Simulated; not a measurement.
CdI2, 3R-MoS2 type, relaxed with r2SCAN+rVV10: 8 runs, each a construction of maximally localised Wannier functions. It is trigonal, R3m (No. 160); a = 4.127 Å, c = 21.726 Å in the conventional setting, 35.61 Å³ an atom. Around Cd lie 6 I at 3.04 Å; around I lie 3 Cd at 3.04 Å. No spin polarisation. The prototype was imposed, so other structures may be more stable.

```yaml
crystal:
  lattice:
    - [2.06349, 1.19136, 7.24194]
    - [-2.06349, 1.19136, 7.24194]
    - [0.00000, -2.38271, 7.24194]
  atoms:
    - { symbol: Cd, position: [0.00004, 0.00004, 0.00004] }
    - { symbol: I, position: [0.42010, 0.42010, 0.42010] }
    - { symbol: I, position: [0.24653, 0.24653, 0.24653] }
```

Windows count from the top of the filled bands; a dash means that no such window was set (without an outer window there is no disentanglement).

```json
{"functional": "PBE", "SCF mesh": "6×6×6", "trial orbitals": "I s, I p", "functions": "8", "mesh": "6×6×6", "window (eV)": "–", "frozen (eV)": "–", "Ω total (Å²)": "16.31", "Ω invariant (Å²)": "14.50", "largest spread (Å²)": "2.18", "least projectability": "0.80", "interpolation miss of the model's filled bands (eV, to the nearest computed level)": "0.041"}
{"functional": "PBE", "SCF mesh": "6×6×6", "trial orbitals": "I s, I p", "functions": "8", "mesh": "4×4×4", "window (eV)": "–", "frozen (eV)": "–", "Ω total (Å²)": "15.41", "Ω invariant (Å²)": "13.53", "largest spread (Å²)": "2.10", "least projectability": "0.80", "interpolation miss of the model's filled bands (eV, to the nearest computed level)": "0.128"}
{"functional": "PBE", "SCF mesh": "6×6×6", "trial orbitals": "I p", "functions": "6", "mesh": "6×6×6", "window (eV)": "–", "frozen (eV)": "–", "Ω total (Å²)": "16.49", "Ω invariant (Å²)": "16.15", "largest spread (Å²)": "2.75", "least projectability": "0.76", "interpolation miss of the model's filled bands (eV, to the nearest computed level)": "0.043"}
{"functional": "PBE", "SCF mesh": "6×6×6", "trial orbitals": "Cd d, I p", "functions": "11", "mesh": "6×6×6", "window (eV)": "–", "frozen (eV)": "–", "Ω total (Å²)": "18.78", "Ω invariant (Å²)": "18.19", "largest spread (Å²)": "2.59", "least projectability": "0.76", "interpolation miss of the model's filled bands (eV, to the nearest computed level)": "0.043"}
{"functional": "PBE", "SCF mesh": "6×6×6", "trial orbitals": "Cd d", "functions": "5", "mesh": "6×6×6", "window (eV)": "–", "frozen (eV)": "–", "Ω total (Å²)": "4.08", "Ω invariant (Å²)": "4.06", "largest spread (Å²)": "0.86", "least projectability": "0.92", "interpolation miss of the model's filled bands (eV, to the nearest computed level)": "0.000"}
{"functional": "r2SCAN", "SCF mesh": "6×6×6", "trial orbitals": "I s, I p", "functions": "8", "mesh": "6×6×6", "window (eV)": "–", "frozen (eV)": "–", "Ω total (Å²)": "15.79", "Ω invariant (Å²)": "14.00", "largest spread (Å²)": "2.12", "least projectability": "0.83", "interpolation miss of the model's filled bands (eV, to the nearest computed level)": "0.031"}
{"functional": "r2SCAN", "SCF mesh": "6×6×6", "trial orbitals": "Cd d", "functions": "5", "mesh": "6×6×6", "window (eV)": "–", "frozen (eV)": "–", "Ω total (Å²)": "4.08", "Ω invariant (Å²)": "4.06", "largest spread (Å²)": "0.86", "least projectability": "0.91", "interpolation miss of the model's filled bands (eV, to the nearest computed level)": "0.000"}
{"functional": "HSE06", "SCF mesh": "6×6×6", "trial orbitals": "I s, I p", "functions": "8", "mesh": "6×6×6", "window (eV)": "–", "frozen (eV)": "–", "Ω total (Å²)": "15.66", "Ω invariant (Å²)": "13.89", "largest spread (Å²)": "2.12", "least projectability": "0.84", "interpolation miss of the model's filled bands (eV, to the nearest computed level)": "–"}
```

A dash in the last column means that the miss wasn't evaluated.

For I s, I p with PBE the spread goes 15.41 Å² (4×4×4), 16.31 Å² (6×6×6): finite differences on a coarse mesh understate it.

No spin-orbit coupling is included; it can move band edges with weight on the heavy atoms by tenths of an eV.

Cost: 8 timed runs behind this (inputs of 3 atoms) took 5.5 s to 8.9 min of wall time each (median 6.8 s), on 4 threads of Arm Neoverse V2. Launch command: `dft run input.yaml --threads 4 --pin off --max-ram 3686MiB --backend cpu --events-out ev --progress --plain --runs-dir out`. The hosts were shared, so the times are rough. The program was a development build.
